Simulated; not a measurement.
A single-point run of the program (plane waves, PAW) on ZrS₂ (2H monolayer), with the lines that name the functional removed. The cell was relaxed with r2SCAN and then strained (in-plane biaxial +2.5 %), with the atoms relaxed again with r2SCAN; k points keep the names of the unstrained zone.

```cif
data_structure
_symmetry_space_group_name_H-M 'P 1'
_symmetry_Int_Tables_number 1
_cell_length_a 3.6672
_cell_length_b 3.6672
_cell_length_c 30.9316
_cell_angle_alpha 90.000
_cell_angle_beta 90.000
_cell_angle_gamma 120.000
_cell_volume 360.25
loop_
_atom_site_label
_atom_site_type_symbol
_atom_site_fract_x
_atom_site_fract_y
_atom_site_fract_z
_atom_site_occupancy
Zr1 Zr 0.33333 0.66667 0.29097 1
S1 S 0.66667 0.33333 0.34081 1
S2 S 0.66667 0.33333 0.24112 1
```
Two periodic directions, a and b.

```
scf.n_extra_bands = 4 over 12 filled bands (N_el = 24.0): the run solves 16 bands
Crystal: 3 atoms, lattice volume = 360.252 Å³
Basis set: ecut = 500 eV, 9221 PW (Γ)
Symmetry: 12 space group operations
Space group: P-6m2 (ITA 187)
k-points: 19 of 144 (time reversal used)
SCF 1 converged in 7 iterations: F = -6011.305504 eV  dr2 = 9.47e-8
NSCF: frozen V_eff on 6 k-points
SCF converged after 7 iterations
Free energy (F): -6011.305504 eV
Fermi energy:    -7.117193 eV
--- Per-component energies (eV) ---
  E_band       = -510.224488
  E_kinetic    = 542.788798
  E_local      = -29312.511773
  E_nonlocal   = 134.102039
  E_hartree    = 14296.704022
  E_xc         = -338.857192
  E_vxc        = -399.632693
  E_paw        = -4189.067758
  E_vpaw       = -89.903838
  E_vtau       = 21.536607
  E_ewald      = 12855.920626
  E_core_change = -0.384275
--- 2D stress c σ (N/m, compression-positive) ---
       -2.907359       0.000000       0.000000
        0.000000      -2.907359       0.000000
        0.000000       0.000000       0.000000
  P = ½ c Tr σ = -2.9074 N/m
--- Band table (eV; the first three rows and the last of 19) ---
  k-point 0: bands = […, -10.8660, -9.0127, -9.0127, -8.0419, -8.0419, -7.2838, -4.3009, -3.3916, -3.3916, -3.0792]
  k-point 1: bands = […, -10.7913, -9.1942, -8.9521, -8.2626, -8.1478, -7.1900, -4.5049, -3.4151, -3.2291, -3.1272]
  k-point 2: bands = […, -10.6005, -9.6081, -8.7857, -8.6969, -8.4069, -7.1331, -4.9922, -3.3302, -3.2315, -2.9637]
  k-point 18: bands = […, -10.6207, -10.0890, -9.7183, -9.6200, -8.6471, -7.5991, -5.4771, -4.1005, -2.0009, -1.7714]
```

bands.tsv, columns around the gap (it counts bands from 0):
```tsv
# k_distance	band_7	band_8	band_9	band_10	band_11	band_12	band_13	band_14	band_15
# fermi_ev = -7.117193
# [0, 0, 0] at k_distance = 0.000000
# [0.5, 0, 0] at k_distance = 0.989196
# [0.3333333333, 0.3333333333, 0] at k_distance = 1.560308
# [0.2, 0.2, 0] at k_distance = 2.017198
# [-0.114583, 0.229167, 0] at k_distance = 2.612815
# [0, 0.385417, 0] at k_distance = 3.078670
# levels_relative_to = fermi_ev
0.000	-1.896	-1.896	-0.925	-0.925	-0.167	2.816	3.726	3.726	4.038
0.989	-2.840	-2.620	-2.087	-0.996	-0.274	1.286	3.908	4.197	4.960
1.560	-2.972	-2.601	-2.503	-1.530	-0.482	1.640	3.017	5.116	5.346
2.017	-2.752	-2.705	-1.766	-1.531	-0.109	1.256	3.979	4.135	4.338
2.613	-2.646	-1.732	-1.613	-1.466	0.019	1.920	3.785	3.825	4.208
3.079	-2.672	-2.653	-1.974	-1.103	-0.232	1.237	3.843	4.276	4.740
```
In order the rows are Γ, M, K, Γ–K (0.60), Γ–K (0.34), Γ–M (0.77).

Task: Which functional gave these numbers?
A. PBE
B. DDH-PBE0
C. r2SCAN
D. LDA

Result: C. r2SCAN. The term E_vtau belongs to a meta-GGA, which reads the kinetic-energy density. There is no exchange loop, so no exact exchange. r2SCAN gives an indirect gap of 1.21 eV, from Γ–K (0.34 of the way from Γ) to k = (0.083, 1/3, 0); the least direct gap is 1.37 eV at Γ–K (0.60 of the way from Γ). Within one family of functionals the choice rests on the size of the gap and stress, not on a line of the log.

Command: `dft run input.yaml --threads 4 --pin off --max-ram 5529MiB --backend cpu --events-out ev --progress --plain --runs-dir out`. It took 9.8 s on 4 threads of Arm Neoverse V1, with other jobs on the host; peak host memory 1.1 GiB.

Simulation only: spin-unpolarised, and no claim that this is the phase found in nature.
